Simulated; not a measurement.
## Property card for ScAl₅N₆

Level of theory: DFT PBE, scalar-relativistic, plane waves, PAW.

Plane waves to 420 eV, a k mesh through Γ of 10×10×4 on the computed 12-atom cell and Gaussian smearing (0.02 eV); no spin polarisation.

The structure is relaxed at this level of theory with its symmetry kept, and needn't be the ground state of this composition.

```cif
data_structure
_symmetry_space_group_name_H-M 'P4/mmm'
_symmetry_Int_Tables_number 123
_cell_length_a 2.9601
_cell_length_b 2.9601
_cell_length_c 12.3901
_cell_angle_alpha 90.000
_cell_angle_beta 90.000
_cell_angle_gamma 90.000
_cell_volume 108.57
loop_
_atom_site_label
_atom_site_type_symbol
_atom_site_symmetry_multiplicity
_atom_site_Wyckoff_symbol
_atom_site_fract_x
_atom_site_fract_y
_atom_site_fract_z
_atom_site_occupancy
Sc1 Sc 1 d 0.50000 0.50000 0.50000 1
Al1 Al 2 g 0.00000 0.00000 0.67740 1
Al2 Al 2 h 0.50000 0.50000 0.83932 1
Al3 Al 1 a 0.00000 0.00000 0.00000 1
N1 N 2 g 0.00000 0.00000 0.83890 1
N2 N 1 c 0.50000 0.50000 0.00000 1
N3 N 2 h 0.50000 0.50000 0.32092 1
N4 N 1 b 0.00000 0.00000 0.50000 1
```

| Item | Value |
| --- | --- |
| Space group | P4/mmm (No. 123) |
| Volume per atom | 61.1 bohr³ |
| Formation energy from the elements' standard states (uncorrected) | -1.238 eV/atom |
| Kohn–Sham band gap | 0.74 eV |
| Orbital (Löwdin) character of the top 1 eV of the valence band | N 2p 92 % |
| Orbital (Löwdin) character of the lowest 1 eV of the conduction band | Sc 3d 80 %, N 2p 17 % |

Another cell of ScAl5N6 relaxed alike, in P-3m1, lies 22 meV/atom lower, so this cell isn't the stable form at this level.

The cell was found from a structure generator's guess, not taken from experiment. Kohn–Sham gaps at this level usually fall short of measured ones. Löwdin shares on free-atom orbitals overweight diffuse shells in the empty bands.

Wall time of the runs with 12 atoms in the input, where recorded: PBE cell relaxation (2 runs), 82 s to 2.4 min each; PBE single point, 2.3 min. They ran on one thread of Intel Xeon at 2.5 GHz (Skylake/Cascade Lake). Launch command: `dft run input.yaml --threads 1 --pin off --max-ram 2560MiB --backend cpu --events-out ev --progress --plain --runs-dir out`. Each time covers all that its run computed. The hosts were shared with other jobs. The program was a development build.
